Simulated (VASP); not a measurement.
Crystal: AlGaAs2.

```
CELL_PARAMETERS angstrom
3.74673 0.00000 0.00000
0.00000 3.74673 0.00000
0.00000 0.00000 5.30000
ATOMIC_POSITIONS crystal
Al 0.00000 0.00000 0.00000
As 0.00000 0.00000 0.50000
As 0.50000 0.50000 0.00000
Ga 0.50000 0.50000 0.50000
```

The cell was built by a generator and needn't be a form met in nature.

Base run:

- Program: VASP 6.6.1
- Functional: PBE
- Potentials or basis: VASP PAW PBE potentials, release 64 (Al, As, Ga_d)
- Cutoff: 520 eV
- k mesh: 6 × 6 × 4
- Occupations: fermi-dirac, width 0.02 eV
- Spin: no spin polarisation

Its results: band gap on the k mesh none (metal or under the smearing width); pressure 2.3 GPa.

The run is repeated on the same cell with these changes: functional from PBE to r2SCAN; further incar settings from ALGO = Normal; EDIFF = 1e-06; NBANDS = 21 to ALGO = Normal; EDIFF = 1e-07; NBANDS = 21. What comes out?

Band gap on the k mesh none (metal or under the smearing width); pressure 0.0 GPa.

Caveats: the PAW data sets were made with another functional, which shifts forces and pressure a little (some runs).

Not every run made on this cell is shown here.

Wall-clock times with 4 atoms in the input: PBE single point, 28 s on one MPI rank of AMD EPYC 7R13 (Zen 3); r2SCAN single point, 70 s on one MPI rank of Intel Xeon 6975P-C (Granite Rapids). Launch command: `mpirun -np 1 vasp_std > vasp.out`. This isn't a like-for-like benchmark. The hosts were shared with other jobs, which can slow a run.
